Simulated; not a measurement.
## Computed properties of BeSe

```
CELL_PARAMETERS angstrom
0.00000 2.45977 2.45977
2.45977 0.00000 2.45977
2.45977 2.45977 0.00000
ATOMIC_POSITIONS crystal
Be 0.00000 0.00000 0.00000
Se 0.50000 0.50000 0.50000
```

Atom numbers follow the list: Be1, Se2.

The cell was built from the rocksalt type and relaxed in the same program, and has space group Fm-3m; it needn't be a known or the stable phase.

Methods: DFT, PBE, all-electron LAPW, scalar-relativistic; DFT, PBE, PAW with the program's default frozen-core files, scalar-relativistic.

For LAPW: a Γ-centred 14×14×14 k mesh, Fermi–Dirac smearing of 0.05 eV, basis error target 1 meV/atom, no spin polarisation. PAW takes a cutoff of 420 eV at this cell. The runs share mesh, smearing and spin set-up. Values come from LAPW unless marked.

```yaml
Band_gap: none at this level of theory (metallic, semimetallic, or a small gap that the functional closes)
Density_of_states_at_the_Fermi_level_0.2_eV_bin: 0.01 states/eV per cell
Löwdin_charges_with_0.33_e_of_the_cell_spilling_out_of_the_atomic_basis_so_their_sizes_and_signs_hang_on_that_basis: Be1 1.38, Se2 -1.04 e
Bader_charges_from_the_PAW_run: Be1 +1.54, Se2 -1.54 e
Volume_per_atom: 100.4 bohr³
Pressure_at_this_cell: 0.02 GPa
```

Timing: of two timed runs behind this (inputs of 2 atoms), the shorter took 18 s of wall time and the longer 21 s, on one thread (processor not recorded). The program was a development build.
